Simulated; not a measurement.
Molecular dynamics of ThSb (rocksalt structure)

Method: PBE, scalar-relativistic; no spin polarisation; PAW, 420 eV, Γ-centred 2×2×2 mesh, 0.05 eV Gaussian smearing. The datasets are the program's generated set soft_2.

The start was a prototype's sites filled with these elements; the Crystallography Open Database holds the compound in this structure.

A 2×2×2 supercell of the relaxed crystal (16 atoms) starts from its ideal positions with Maxwell–Boltzmann velocities for 300 K; NVE (no thermostat), time step 2.0 fs.

```yaml
crystal:
  lattice:
    - [0.0, 6.3708612084, 6.3708612084]
    - [6.3708612084, 0.0, 6.3708612084]
    - [6.3708612084, 6.3708612084, 0.0]
  atoms:
    - { symbol: Th, position: [0.25, 0.25, 0.25] }
    - { symbol: Sb, position: [0.0, 0.0, 0.0] }
    - { symbol: Th, position: [0.25, 0.25, 0.75] }
    - { symbol: Sb, position: [0.0, 0.0, 0.5] }
    - { symbol: Th, position: [0.25, 0.75, 0.25] }
    - { symbol: Sb, position: [0.0, 0.5, 0.0] }
    - { symbol: Th, position: [0.25, 0.75, 0.75] }
    - { symbol: Sb, position: [0.0, 0.5, 0.5] }
    - { symbol: Th, position: [0.75, 0.25, 0.25] }
    - { symbol: Sb, position: [0.5, 0.0, 0.0] }
    - { symbol: Th, position: [0.75, 0.25, 0.75] }
    - { symbol: Sb, position: [0.5, 0.0, 0.5] }
    - { symbol: Th, position: [0.75, 0.75, 0.25] }
    - { symbol: Sb, position: [0.5, 0.5, 0.0] }
    - { symbol: Th, position: [0.75, 0.75, 0.75] }
    - { symbol: Sb, position: [0.5, 0.5, 0.5] }
basis:
  ecutwfc: 420
  ecutrho_ratio: 4
kpoints:
  mp_grid: { grid: [2, 2, 2] }
hamiltonian:
  xc: pbe
scf:
  occupations: { method: gaussian, width: 0.05 }
output:
  forces: true
  stress: true
  eigenvalues: true
md:
  timestep: 2.0
  n_steps: 30
  ensemble: nve
  temperature: 300
  initial_velocities: maxwell_boltzmann
  seed: 820678
```

Launched as:
```sh
dft run input.yaml --threads 8 --pin off --max-ram 12288MiB --backend cpu --events-out ev --progress --plain --runs-dir out
```

Question: How do temperature, potential energy and pressure develop over the first steps?

Answer: Kinetic energy flows into the lattice: the temperature goes from 300 K to 71 K after 60 fs and is still falling, with the potential energy 28 meV/atom over the start. All atoms start at the bottom of their wells, so equipartition hands about half of the kinetic energy to the potential: the mean over the second half of the steps is 121 K against 150 K for an even split, though the first swing isn't over yet. The run is far too short for thermal averages. The temperature counts 3N − 3 degrees of freedom, and the pressure holds the kinetic part.

| t (fs) | T (K) | E_pot − E_pot(0) (meV/atom) | P (GPa) | rms shift (Å) | drift of the conserved energy (meV/atom) |
| --- | --- | --- | --- | --- | --- |
| 0.0 | 300 | 0.0 | 0.00 | 0.000 | 0.00 |
| 2.0 | 299 | 0.1 | 0.00 | 0.004 | 0.00 |
| 4.0 | 298 | 0.3 | 0.00 | 0.009 | 0.00 |
| 6.0 | 295 | 0.6 | 0.00 | 0.013 | 0.00 |
| 8.0 | 291 | 1.1 | 0.00 | 0.018 | 0.00 |
| 10.0 | 287 | 1.6 | 0.01 | 0.022 | 0.00 |
| 12.0 | 281 | 2.3 | 0.02 | 0.026 | 0.00 |
| 14.0 | 274 | 3.2 | 0.02 | 0.030 | 0.00 |
| 16.0 | 266 | 4.1 | 0.03 | 0.035 | 0.00 |
| 18.0 | 258 | 5.1 | 0.04 | 0.039 | 0.00 |
| 20.0 | 249 | 6.2 | 0.05 | 0.043 | 0.00 |
| 22.0 | 239 | 7.4 | 0.06 | 0.047 | 0.00 |
| 24.0 | 228 | 8.7 | 0.07 | 0.051 | 0.00 |
| 26.0 | 218 | 10.0 | 0.08 | 0.054 | 0.01 |
| 28.0 | 206 | 11.4 | 0.09 | 0.058 | 0.01 |
| 30.0 | 195 | 12.7 | 0.10 | 0.061 | 0.01 |
| 32.0 | 183 | 14.1 | 0.12 | 0.065 | 0.01 |
| 34.0 | 172 | 15.5 | 0.13 | 0.068 | 0.01 |
| 36.0 | 161 | 16.9 | 0.14 | 0.071 | 0.01 |
| 38.0 | 149 | 18.3 | 0.15 | 0.074 | 0.01 |
| 40.0 | 139 | 19.6 | 0.16 | 0.077 | 0.01 |
| 42.0 | 128 | 20.8 | 0.17 | 0.080 | 0.01 |
| 44.0 | 119 | 22.0 | 0.18 | 0.082 | 0.01 |
| 46.0 | 110 | 23.1 | 0.19 | 0.085 | 0.01 |
| 48.0 | 101 | 24.1 | 0.20 | 0.087 | 0.01 |
| 50.0 | 94 | 25.0 | 0.20 | 0.089 | 0.01 |
| 52.0 | 87 | 25.8 | 0.21 | 0.091 | 0.02 |
| 54.0 | 82 | 26.5 | 0.21 | 0.093 | 0.02 |
| 56.0 | 77 | 27.0 | 0.22 | 0.094 | 0.02 |
| 58.0 | 74 | 27.5 | 0.22 | 0.096 | 0.02 |
| 60.0 | 71 | 27.8 | 0.22 | 0.097 | 0.02 |

Positions (Å) and forces (eV/Å) at t = 56.0 fs:

```xyz
16
Lattice="0.000 6.371 6.371 6.371 0.000 6.371 6.371 6.371 0.000" Properties=species:S:1:pos:R:3:forces:R:3 pbc="T T T"
Th    3.149    3.167    3.185    0.192    0.192    0.150
Sb   -0.171   -0.048    0.011    1.163   -0.056    0.018
Th    6.373    6.421    3.215    0.286   -0.543   -0.212
Sb    3.189    3.253   -0.013    0.003   -0.445    0.188
Th    6.344    3.087    6.383    0.439    0.475   -0.161
Sb    3.161    0.083    3.120    0.444   -0.571    0.218
Th    9.540    6.397    6.408   -0.473    0.118   -0.754
Sb    6.446    3.233    3.172   -0.599   -0.268    0.154
Th    3.124    6.377    6.297    0.021    0.190    0.020
Sb   -0.062    3.101    3.190    0.426    0.918    0.013
Th    6.406    9.527    6.374   -0.018    0.076   -0.068
Sb    3.289    6.308    3.091   -0.611    0.462    0.724
Th    6.452    6.376    9.588   -0.240   -0.087   -0.242
Sb    3.246    3.203    6.453   -0.439    0.067   -0.543
Th    9.567    9.603    9.574   -0.049   -0.183    0.113
Sb    6.406    6.372    6.351   -0.545   -0.343    0.381
```

It ran for 2.3 min on 8 threads of Arm Neoverse V2, with other jobs on the host, peak memory 3 GiB.

Spin–orbit coupling, which matters for such heavy elements, is left out. The k-mesh is coarse, so small energy differences aren't converged.
